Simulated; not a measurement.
All numbers below come from DFT PBE, scalar-relativistic, plane waves, PAW. All cells share a 420 eV cutoff and Γ-centred k meshes spaced at most about 0.3 Å⁻¹ (about 0.25 or finer for metals, 2π included). No spin polarisation.

Temperature and zero-point effects are left out.

Two relaxed structures of HfBr₃F₂:

1. Space group P4/mmm (No. 123), tetragonal, a = 5.909 Å, c = 13.253 Å. Around Hf lie 4 F at 2.09 Å and 2 Br at 2.52 Å; Br on a site of symmetry 4mm is surrounded by 1 Br at 2.31 Å; Br on a site of symmetry 2mm is surrounded by 1 Hf at 2.52 Å; F has 2 Hf at 2.09 Å.

2. Space group P4/mmm (No. 123), tetragonal, a = 4.151 Å, c = 11.201 Å. Around Hf lie 4 F at 2.08 Å and 2 Br at 2.52 Å; Br on a site of symmetry 4mm has 1 Hf at 2.52 Å, 4 F at 3.26 Å and 8 Br at 4.15–4.26 Å; Br on a site of symmetry 4/mmm has 12 Br at 4.15–4.26 Å (long against covalent radii, as for large ions); F has 2 Hf at 2.08 Å.

Question: Which is lower in energy, and by how much?

Answer: Cell 1 is lower, by 190 meV/atom. Cell 1 has space group P4/mmm (No. 123), 38.6 Å³/atom and a gap of 1.74 eV on its mesh; cell 2 has space group P4/mmm (No. 123), 32.2 Å³/atom and no gap. Cell 1 holds Br–Br pairs (shortest 2.31 Å); in cell 2 the shortest Br–Br distance is 4.15 Å. Both come from invented guesses.

No dispersion correction is applied, so the spacing and binding between layers, chains or molecules are poorly described (P4/mmm at 38.6 Å³/atom, P4/mmm at 32.2 Å³/atom), and this can change margins and order among such cells. Spin–orbit coupling, which can matter for Hf, is left out. Kohn–Sham gaps at this level usually fall short of measured ones. In P4/mmm at 32.2 Å³/atom an odd number of electrons in the primitive cell allows no gap without spin; a larger cell or a magnetic state could open one. A magnetic state wasn't ruled out in cells without spin, among them P4/mmm at 32.2 Å³/atom. Cells relaxed within their symmetry can be saddle points.
